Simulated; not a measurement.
Level of theory: DFT PBE, scalar-relativistic, plane waves, PAW. Settings: cutoff 420 eV, Γ-centred meshes spaced at most about 0.3 Å⁻¹, and about 0.25 Å⁻¹ or finer for metals (2π included), Gaussian smearing. No spin polarisation in the final relaxations.

These are static total energies at zero pressure.

Compare these two cells of ZnCd5O6, each relaxed at this level.

A.

```cif
data_structure
_symmetry_space_group_name_H-M 'Pmmm'
_symmetry_Int_Tables_number 47
_cell_length_a 3.3034
_cell_length_b 4.7238
_cell_length_c 10.0008
_cell_angle_alpha 90.000
_cell_angle_beta 90.000
_cell_angle_gamma 90.000
_cell_volume 156.06
loop_
_atom_site_label
_atom_site_type_symbol
_atom_site_symmetry_multiplicity
_atom_site_Wyckoff_symbol
_atom_site_fract_x
_atom_site_fract_y
_atom_site_fract_z
_atom_site_occupancy
Zn1 Zn 1 c 0.00000 0.00000 0.50000 1
Cd1 Cd 2 q 0.00000 0.00000 0.82720 1
Cd2 Cd 1 f 0.50000 0.50000 0.00000 1
Cd3 Cd 2 t 0.50000 0.50000 0.33904 1
O1 O 2 r 0.00000 0.50000 0.83134 1
O2 O 1 b 0.50000 0.00000 0.00000 1
O3 O 2 s 0.50000 0.00000 0.35215 1
O4 O 1 g 0.00000 0.50000 0.50000 1
```

B.

```cif
data_structure
_symmetry_space_group_name_H-M 'P-4m2'
_symmetry_Int_Tables_number 115
_cell_length_a 3.5525
_cell_length_b 3.5525
_cell_length_c 15.2538
_cell_angle_alpha 90.000
_cell_angle_beta 90.000
_cell_angle_gamma 90.000
_cell_volume 192.51
loop_
_atom_site_label
_atom_site_type_symbol
_atom_site_symmetry_multiplicity
_atom_site_Wyckoff_symbol
_atom_site_fract_x
_atom_site_fract_y
_atom_site_fract_z
_atom_site_occupancy
Zn1 Zn 1 b 0.50000 0.50000 0.00000 1
Cd1 Cd 2 e 0.00000 0.00000 0.84838 1
Cd2 Cd 2 f 0.50000 0.50000 0.32585 1
Cd3 Cd 1 d 0.00000 0.00000 0.50000 1
O1 O 2 g 0.50000 0.00000 0.06443 1
O2 O 2 g 0.00000 0.50000 0.23869 1
O3 O 2 g 0.50000 0.00000 0.41291 1
```

Question: Which is lower in energy, and by how much?

Answer: B is lower, by 28 meV/atom. A has Zn and Cd ordered on rock salt sites, space group Pmmm (No. 47), 13.0 Å³/atom and no gap on its mesh; B has Zn and Cd ordered on zinc blende sites, space group P-4m2 (No. 115), 16.0 Å³/atom and no gap. Counting O atoms around Cd and Zn (those within 1.25 times the shortest such distance or 1.15 times the sum of covalent radii), A has Zn 6, Cd 6 and B has Zn 4, Cd 4. The lower one is the more open, so pressure narrows the difference. Both come from invented guesses.

The zero gap of Pmmm, P-4m2 may come from the functional, which often closes small gaps. Cells relaxed within their symmetry can be saddle points.

Of two of the runs behind this (PBE cell relaxation; inputs of 12 atoms), the shorter took 7.9 min of wall time and the longer 8.8 min, on one thread of AMD EPYC (Zen 3). Launch command: `dft run input.yaml --threads 1 --pin off --max-ram 2560MiB --backend cpu --events-out ev --progress --plain --runs-dir out`. The hosts were shared with other jobs. The program was a development build.
